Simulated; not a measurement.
**SrTe (rocksalt): gap against strain (xy shear, engineering strain (angle))**

SrTe (rocksalt), relaxed with r2SCAN in a plane-wave code, then strained (xy shear, engineering strain (angle); angles, axes as in the cell below) with the atoms relaxed again within the symmetry that is left. Space group Fm-3m (No. 225), cubic; conventional cell a = 6.706 Å, 37.69 Å³ an atom. Sr is surrounded by 6 Te at 3.35 Å; Te is surrounded by 6 Sr at 3.35 Å. Calculated for a static, non-magnetic cell.

```
CELL_PARAMETERS angstrom
0.00000 3.35276 3.35276
3.35276 0.00000 3.35276
3.35276 3.35276 0.00000
ATOMIC_POSITIONS crystal
Sr 0.00000 0.00000 0.00000
Te 0.50000 0.50000 0.50000
```

Gaps are the least over each mesh (PBE 6×6×6, r2SCAN 6×6×6, HSE06 4×4×4 when unstrained) and the special points, which keep their unstrained names; stress is the change from the unstrained cell, compression positive.

```csv
strain (%),"gap, PBE (eV)","gap, r2SCAN (eV)","gap, HSE06 (eV)","edges, HSE06","xy stress, r2SCAN (GPa)","energy rise, r2SCAN (meV/atom)"
-5.28,1.620,2.016,2.334,Γ → X,+0.87,5.4
-4.85,1.634,2.030,2.349,Γ → X,+0.80,4.5
-1.38,1.735,2.135,2.456,Γ → X,+0.23,0.4
0.0,1.769,2.170,2.492,Γ → X,0.00,0.0
+1.25,1.738,2.138,2.459,Γ → X,-0.20,0.3
+1.53,1.731,2.131,2.452,Γ → X,-0.25,0.4
```

Spin-orbit coupling is left out, which matters wherever the heavy atoms make up the band edges.

The meshes of the hybrids are coarse, so their gaps aren't converged to the digits shown.

Wall time of the runs with 2 atoms in the input: PBE single point (6 runs), 1.1 to 4.2 s each; r2SCAN single point (6 runs), 2.1 to 8.6 s each; HSE06 single point (6 runs), 17 to 84 s each. They ran on 2 to 4 threads of Arm Neoverse V1 or Arm Neoverse V2 (where recorded). Each time covers all that its run computed. Some hosts were shared, so the times are rough. The program was a development build.
